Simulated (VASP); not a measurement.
# PtS2 in VASP: a series of runs

One slab, PtS2, is run at these levels: PBE+D3(BJ); tasks: single point.

Everything below comes from runs of VASP 6.6.1. Logs are shortened: lines on timing, memory, paths and dates and some standing lists are left out, and cuts for length are marked.

## (1) The slab as given

The cell holds a slab with vacuum, 3 atoms: a = 3.428 Å, b = 3.428 Å, c = 32.000 Å, α = 90.00°, β = 90.00°, γ = 120.00°.

The cell was built by a generator and needn't be a form met in nature.

## (2) Single point, PBE+D3(BJ)

The input, INCAR:

```
SYSTEM = PtS2
PREC = Accurate ; ENCUT = 520
EDIFF = 1E-6 ; ISMEAR = 0
SIGMA = 0.1 ; LREAL = .False.
LASPH = .True. ; NELM = 60
ALGO = Fast ; ISIF = 2
LWAVE = .False. ; LCHARG = .False.
LDIPOL = .True. ; IDIPOL = 3
DIPOL = 0.5 0.5 0.500 ; GGA = PE
IVDW = 12 ; NBANDS = 18
```

The input, KPOINTS:

```
regular mesh
0
Gamma
  15 15 1
  0 0 0
```

The input, POSCAR:

```
PtS2
1.0
    3.4282869062      0.0000000000      0.0000000000
   -1.7141434531      2.9689835522      0.0000000000
    0.0000000000      0.0000000000     32.0000000000
Pt S
1 2
Direct
    0.0000000000      0.0000000000      0.5000000000
    0.3333333333      0.6666666667      0.5442970606
    0.3333333333      0.6666666667      0.4557029394
```

Potentials or basis: VASP PAW PBE potentials, release 64 (Pt, S).

The run is started by

```console
$ cat potpaw_PBE.64/Pt/POTCAR potpaw_PBE.64/S/POTCAR > POTCAR
$ mpirun -np 1 vasp_std > vasp.out
```

OUTCAR:

```text
SYSTEM = PtS2
   PREC = Accurate
   ENCUT = 520
   EDIFF = 1E-6
   ISMEAR = 0
   LREAL = .False.
   LASPH = .True.
   NELM = 60
   ISIF = 2
   GGA = PE
   IVDW = 12
 IVDW          = 12

 ion  position               nearest neighbor table
   1  0.000  0.000  0.500-   2 2.43   3 2.43   2 2.43   3 2.43   2 2.43   3 2.43
   2  0.333  0.667  0.544-   1 2.43   1 2.43   1 2.43
   3  0.333  0.667  0.456-   1 2.43   1 2.43   1 2.43

  LATTYP: Found a hexagonal cell.
 ALAT       =     3.4282869062
 C/A-ratio  =     9.3341079307

  Lattice vectors:

 A1 = (   3.4282869062,   0.0000000000,   0.0000000000)
 A2 = (  -1.7141434531,   2.9689835522,   0.0000000000)
 A3 = (   0.0000000000,   0.0000000000,  32.0000000000)

Analysis of symmetry for initial positions (statically):
=====================================================================
 Subroutine PRICEL returns:
 Original cell was already a primitive cell.

 Routine SETGRP: Setting up the symmetry group for a
 hexagonal supercell.

 Subroutine GETGRP returns: Found 12 space group operations
 (whereof 12 operations were pure point group operations)
 out of a pool of 24 trial point group operations.

The static configuration has the point symmetry D_3h.

Analysis of symmetry for dynamics (positions and initial velocities):
=====================================================================
 Subroutine PRICEL returns:
 Original cell was already a primitive cell.

 Routine SETGRP: Setting up the symmetry group for a
 hexagonal supercell.

 Subroutine GETGRP returns: Found 12 space group operations
 (whereof 12 operations were pure point group operations)
 out of a pool of 24 trial point group operations.

The dynamic configuration has the point symmetry D_3h.

 Subroutine INISYM returns: Found 12 space group operations
 (whereof 12 operations are pure point group operations),
 and found     1 'primitive' translations

----------------------------------------------------------------------------------------

                                     Primitive cell

  volume of cell :     325.7129

  direct lattice vectors                    reciprocal lattice vectors
     3.428286906  0.000000000  0.000000000     0.291690873  0.168407804  0.000000000
    -1.714143453  2.968983552  0.000000000     0.000000000  0.336815608  0.000000000
     0.000000000  0.000000000 32.000000000     0.000000000  0.000000000  0.031250000

  length of vectors
     3.428286906  3.428286906 32.000000000     0.336815608  0.336815608  0.031250000

  position of ions in fractional coordinates (direct lattice)
     0.000000000  0.000000000  0.500000000
     0.333333333  0.666666667  0.544297061
     0.333333333  0.666666667  0.455702939

  ion indices of the primitive-cell ions
   primitive index   ion index
                 1           1
                 2           2
                 3           3

----------------------------------------------------------------------------------------

 KPOINTS: regular mesh

Automatic generation of k-mesh.
 Grid dimensions read from file:
 generate k-points for:   15   15    1

 Generating k-lattice:

  Cartesian coordinates                     Fractional coordinates (reciprocal lattice)
     0.019446058  0.011227187  0.000000000     0.066666667 -0.000000000  0.000000000
     0.000000000  0.022454374  0.000000000     0.000000000  0.066666667  0.000000000
     0.000000000  0.000000000  0.031250000     0.000000000  0.000000000  1.000000000

  Length of vectors
     0.022454374  0.022454374  0.031250000

  Shift w.r.t. Gamma in fractional coordinates (k-lattice)
     0.000000000  0.000000000  0.000000000

 Subroutine IBZKPT returns following result:
 ===========================================

 Found     27 irreducible k-points:

 Following reciprocal coordinates:
            Coordinates               Weight
  0.000000  0.000000  0.000000      1.000000
  0.066667  0.000000  0.000000      6.000000
  0.133333  0.000000  0.000000      6.000000
  0.200000 -0.000000  0.000000      6.000000
  0.266667  0.000000  0.000000      6.000000
  0.333333  0.000000  0.000000      6.000000
[... 16 lines left out ...]
  0.333333  0.200000  0.000000     12.000000
  0.400000  0.200000  0.000000      6.000000
 [... further k-points ...]
   k-points           NKPTS =     27   k-points in BZ     NKDIM =     27   number of bands    NBANDS=     18
   number of dos      NEDOS =    301   number of ions     NIONS =      3
   total plane-waves  NPLWV = 188160
   dimension x,y,z NGX =    28 NGY =   28 NGZ =  240
   dimension x,y,z NGXF=    56 NGYF=   56 NGZF=  480
   ions per type =               1   2
   NGX,Y,Z   is equivalent  to a cutoff of  13.58, 13.58, 12.47 a.u.
   NGXF,Y,Z  is equivalent  to a cutoff of  27.16, 27.16, 24.94 a.u.
 SYSTEM =  PtS2
   PREC   = accura    normal or accurate (medium, high low for compatibility)
   ISTART =      0    job   : 0-new  1-cont  2-samecut
   ICHARG =      2    charge: 1-file 2-atom 10-const
   ISPIN  =      1    spin polarized calculation?
   LNONCOLLINEAR =      F non collinear calculations
   LSORBIT =      F    spin-orbit coupling
   LASPH  =      T    aspherical Exc in radial PAW
   ENCUT  =  520.0 eV  38.22 Ry    6.18 a.u.   6.37  6.37 59.50*2*pi/ulx,y,z
   NELM   =     60;   NELMIN=  2; NELMDL= -5     # of ELM steps
   EDIFF  = 0.1E-05   stopping-criterion for ELM
   LREAL  =      F    real-space projection
   EDIFFG = 0.1E-04   stopping-criterion for IOM
   NSW    =      0    number of steps for IOM
   IBRION =     -1    ionic relax: 0-MD 1-quasi-New 2-CG
   NFREE  =      0    steps in history (QN), initial steepest desc. (CG)
   ISIF   =      2    stress and relaxation
   ISYM   =      2    0-nonsym 1-usesym 2-fastsym
   POTIM  = 0.5000    time-step for ionic-motion
   TEBEG  =    0.0;   TEEND  =   0.0 temperature during run
   PSTRESS=    0.0 pullay stress
   NELECT =      22.0000    total number of electrons
   NUPDOWN=      -1.0000    fix difference up-down
   EMIN   =  10.00;   EMAX   =-10.00  energy-range for DOS
   EFERMI =   0.00;   METHOD = LEGACY
   ISMEAR =     0;   SIGMA  =   0.10  broadening in eV -4-tet -1-fermi 0-gaus
   EFERMI_NEDOS =   21; number of points for ismear=-14 and -15
   IALGO  =     68    algorithm
   IMIX   =      4    mixing-type and parameters
     AMIX     =   0.40;   BMIX     =  1.00
     AMIX_MAG =   1.60;   BMIX_MAG =  1.00
  volume/ion in A,a.u.               =     108.57       732.67
  Fermi-wavevector in a.u.,A,eV,Ry     =   0.666711  1.259901  6.047832  0.444503
  Thomas-Fermi vector in A             =   1.741096
   LORBIT       =      0    0 simple, 1 ext, 2 COOP (PROOUT), +10 PAW based schemes
   GGA     = PE    functional components
   LHFCALC =     F    Hartree Fock is set to
   AEXX    =    0.0000 exact exchange contribution
   IVDW    =    12    specifies the selected vdW correction
   LEPSILON=     F    determine dielectric tensor
   LRPA    =     F    only Hartree local field effects (RPA)
 non-spin polarized calculation
 RMM-DIIS sequential band-by-band and
 Gauss-broadening in eV      SIGMA  =   0.10
  energy-cutoff  :      520.00
  volume of cell :      325.71
 maximum number of plane-waves:      8833
 NGX is ok and might be reduce to    28
   NGX = 13   NGY = 13   NGZ =119

 dipolmoment           0.000000      0.000000      0.000000 electrons x Angstroem

 number of electron      22.0000001 magnetization

 dipolmoment           0.000000      0.000000     -0.000000 electrons x Angstroem

 Free energy of the ion-electron system (eV)
  ---------------------------------------------------
  ext. energy  EPLUGINS =         0.00000000
  ---------------------------------------------------
  free energy    TOTEN  =       -13.65328029 eV

  energy without entropy =      -13.64225884  energy(sigma->0) =      -13.64776957

 E-fermi :  -3.1429     XC(G=0):  -2.2319

 val. band max:       -3.1431835566   @ k =   0.0667   0.0667   0.0000
 cond. band min:      -3.1373368906   @ k =   0.2000  -0.0000   0.0000
 fundamental gap:      0.0058466660
 Fermi energy:        -3.1429223792

 k-point     1 :       0.0000    0.0000    0.0000
  band No.  band energies     occupation
      1     -18.3567      2.00000
      2     -16.4670      2.00000
      3      -9.9020      2.00000
      4      -8.5065      2.00000
      5      -8.5065      2.00000
      6      -7.7998      2.00000
[... 10 lines left out ...]
     17       2.0764      0.00000
     18       2.3256      0.00000

 k-point     2 :       0.0667    0.0000    0.0000
  band No.  band energies     occupation
      1     -18.3075      2.00000
      2     -16.4488      2.00000
      3      -9.8494      2.00000
      4      -8.5784      2.00000
      5      -8.4548      2.00000
      6      -7.8494      2.00000
[... 10 lines left out ...]
     17       2.1518      0.00000
     18       2.4026      0.00000

 k-point     3 :       0.1333    0.0000    0.0000
  band No.  band energies     occupation
      1     -18.1650      2.00000
      2     -16.3963      2.00000
      3      -9.7084      2.00000
      4      -8.7598      2.00000
      5      -8.3028      2.00000
      6      -7.9795      2.00000
[... 10 lines left out ...]
     17       2.3769      0.00000
     18       2.6295      0.00000

 k-point     4 :       0.2000   -0.0000    0.0000
  band No.  band energies     occupation
      1     -17.9444      2.00000
      2     -16.3165      2.00000
      3      -9.5695      2.00000
      4      -8.9265      2.00000
      5      -8.1581      2.00000
      6      -8.1503      2.00000
[... 375 lines left out ...]
      4      -9.3441      2.00000
      5      -8.4945      2.00000
      6      -7.8285      2.00000
[... 10 lines left out ...]
     17       4.0696      0.00000
     18       4.8477      0.00000

 k-point    23 :       0.3333    0.2000    0.0000
  band No.  band energies     occupation
      1     -16.9404      2.00000
      2     -15.9610      2.00000
      3      -9.8133      2.00000
      4      -9.5396      2.00000
      5      -8.5217      2.00000
      6      -7.6690      2.00000
[... 10 lines left out ...]
     17       4.6391      0.00000
     18       5.1658      0.00000

 k-point    24 :       0.4000    0.2000    0.0000
  band No.  band energies     occupation
      1     -16.8817      2.00000
      2     -15.9406      2.00000
      3      -9.8078      2.00000
      4      -9.6084      2.00000
      5      -8.5754      2.00000
      6      -7.5927      2.00000
[... 10 lines left out ...]
     17       4.9387      0.00000
     18       5.0343      0.00000

 [... further k-points ...]

------------------------ aborting loop because EDIFF is reached ----------------------------------------

 vacuum level on the upper side and lower side of the slab       (xc-potential included)        -0.007        -0.007

 Edisp (eV)   -0.85263

 E8    (eV) :    -0.3659

  FORCE on cell =-STRESS in cart. coord.  units (eV):
  Direction    XX          YY          ZZ          XY          YZ          ZX
  --------------------------------------------------------------------------------------
  -------------------------------------------------------------------------------------
  Total      -0.13750    -0.13750    -0.15007     0.00000     0.00000     0.00000
  in kB      -0.67638    -0.67638    -0.73821     0.00000     0.00000     0.00000
  external pressure =       -0.70 kB  Pullay stress =        0.00 kB

 VOLUME and BASIS-vectors are now :
 -----------------------------------------------------------------------------
  energy-cutoff  :      520.00
  volume of cell :      325.71
      direct lattice vectors                 reciprocal lattice vectors
     3.428286906  0.000000000  0.000000000     0.291690873  0.168407804  0.000000000
    -1.714143453  2.968983552  0.000000000     0.000000000  0.336815608  0.000000000
     0.000000000  0.000000000 32.000000000     0.000000000  0.000000000  0.031250000

 POSITION                                       TOTAL-FORCE (eV/Angst)
 -----------------------------------------------------------------------------------
      0.00000      0.00000     16.00000        -0.000000      0.000000      0.000000
     -0.00000      1.97932     17.41751         0.000000     -0.000000     -0.042800
     -0.00000      1.97932     14.58249         0.000000     -0.000000      0.042800
 -----------------------------------------------------------------------------------
    total drift:                                0.000000     -0.000000     -0.000000

  FREE ENERGIE OF THE ION-ELECTRON SYSTEM (eV)
  ---------------------------------------------------
  free  energy   TOTEN  =       -14.5059136762 eV

  energy  without entropy=      -14.4948922316  energy(sigma->0) =      -14.50040295

 vacuum level on the upper side and lower side of the slab         2.049         2.049
```

It took 2.5 min on 1 thread of Intel Xeon 6975P-C (Granite Rapids), shared host; peak memory 0.54 GiB.

Results:

| Quantity | Value |
| --- | --- |
| Free energy | -14.5059 eV |
| Largest force | 0.043 eV/Å |
| Band gap on the k mesh | none (metal or under the smearing width) |
| Dispersion energy per atom | -0.284 eV |

Forces in eV/Å, atoms in the order of the input:
```
Pt   0.000  0.000  0.000
S    0.000  0.000 -0.043
S    0.000  0.000  0.043
```

## (3) Single point, PBE+D3(BJ)

This run uses another cell than the first one, of 109.13 Å³/atom, 1.005 times its volume.

The input, INCAR:

```
PREC = Accurate ; ENCUT = 520
EDIFF = 1E-6 ; ISMEAR = 0
SIGMA = 0.1 ; LREAL = False
LASPH = True ; NELM = 60
ALGO = Fast ; ISIF = 2
LWAVE = False ; LCHARG = False
LDIPOL = True ; IDIPOL = 3
DIPOL = 0.5 0.5 0.500 ; GGA = PE
IVDW = 12 ; NBANDS = 18
```

The input, KPOINTS:

```
regular mesh
0
Gamma
  15 15 1
```

The input, POSCAR:

```
PtS2
1.0
    3.4370878886      0.0000000000      0.0000000000
   -1.7185439443      2.9766054265      0.0000000000
    0.0000000000      0.0000000000     32.0000000000
Pt S
1 2
Direct
    0.0000000000      0.0000000000      0.5000000000
    0.3333333333      0.6666666667      0.5440915462
    0.3333333333      0.6666666667      0.4559084538
```

Potentials or basis: VASP PAW PBE potentials, release 64 (Pt, S).

The run is started by

```console
$ cat potpaw_PBE.64/Pt/POTCAR potpaw_PBE.64/S/POTCAR > POTCAR
$ mpirun -np 1 vasp_std > vasp.out
```

Run time: 2.2 min. Hardware: 1 thread of Intel Xeon 6975P-C (Granite Rapids), shared host; peak memory 0.54 GiB.

Results (log left out):

```yaml
Free_energy: -14.5056 eV
Largest_force: 0.029 eV/Å
Band_gap_on_the_k_mesh: none (metal or under the smearing width)
Dispersion_energy_per_atom: -0.283 eV
```

Forces in eV/Å, atoms in the order of the input:
```
Pt   0.000  0.000  0.000
S    0.000  0.000 -0.029
S    0.000  0.000  0.029
```

Levels at points of the mesh, in eV from the Fermi level:
| k point | band 8 | band 9 | band 10 | band 11 | band 12 | band 13 | band 14 | band 15 |
| --- | --- | --- | --- | --- | --- | --- | --- | --- |
| (0.00, 0.00, 0.00) | -2.47 | -1.78 | 0.35 | 0.35 | 0.73 | 0.73 | 3.24 | 4.76 |

Spin-orbit coupling is left out, which matters for the levels of Pt.

## (4) Single point, PBE+D3(BJ)

This run uses another cell than the first one, of 89.90 Å³/atom, 0.828 times its volume.

The input, INCAR:

```
SYSTEM = PtS2
PREC = Accurate
ENCUT = 520
EDIFF = 1E-6
ISMEAR = 0
SIGMA = 0.1
LREAL = .False.
LASPH = .True.
NELM = 80
ALGO = Fast
ISIF = 2
LWAVE = .False.
LCHARG = .False.
LDIPOL = .True.
IDIPOL = 3
DIPOL = 0.5 0.5 0.500
GGA = PE
IVDW = 12
NBANDS = 18
```

The input, KPOINTS:

```
regular mesh
0
Gamma
  6 6 1
  0 0 0
```

The input, POSCAR:

```
PtS2
1.0
    3.1196441600      0.0000000000      0.0000000000
   -1.5598220800      2.7016910933      0.0000000000
    0.0000000000      0.0000000000     32.0000000000
Pt S
1 2
Direct
    0.0000000000      0.0000000000      0.5000000000
    0.3333333333      0.6666666667      0.5457623425
    0.3333333333      0.6666666667      0.4542376575
```

The run is started by

```console
$ cat potpaw_PBE.64/Pt/POTCAR potpaw_PBE.64/S/POTCAR > POTCAR
$ mpirun -np 1 vasp_std > vasp.out
```

Run time: 33 s. Hardware: 1 thread of Intel Xeon 6975P-C (Granite Rapids), shared host; peak memory 0.37 GiB.

It converged, with:

```yaml
Free_energy: -13.7905 eV
Largest_force: 2.302 eV/Å
Band_gap_on_the_k_mesh: none (metal or under the smearing width)
Dispersion_energy_per_atom: -0.343 eV
```

Forces on the atoms (eV/Å):
```
Pt   0.000  0.000  0.000
S    0.000  0.000  2.302
S    0.000  0.000 -2.302
```

Levels at points of the mesh, in eV from the Fermi level:
```
           k point  band 8  band 9  band 10  band 11  band 12  band 13  band 14  band 15
(0.00, 0.00, 0.00)   -3.35   -3.07     0.77     0.77     1.17     1.17     4.07     4.59
(0.50, 0.00, 0.00)   -3.57   -3.51    -1.70    -1.61     1.42     1.83     3.09     6.20
```

Caveat: the k mesh is coarse (spacing up to 0.39 Å⁻¹), so the values aren't converged. Spin-orbit coupling is left out, which matters for the levels of Pt.

## (5) Summary

```tsv
cell	k mesh	mesh quality	gap on the mesh (eV)	largest force (eV/Å)
P-6m2, 108.57 Å³/atom	15 × 15 × 1	not flagged	none	0.04
P-6m2, 109.13 Å³/atom	15 × 15 × 1	not flagged	none	0.03
P-6m2, 89.9 Å³/atom	6 × 6 × 1	coarse	none	2.30
```

Alike in all rows: task single point; level PBE+D3(BJ); potentials or basis VASP PAW PBE potentials, release 64 (Pt, S); no spin polarisation; cutoff (eV) 520; smearing gaussian 0.1 eV.

Caveats: some runs use coarse meshes.

Absolute energies hang on the potentials; compare differences alone.
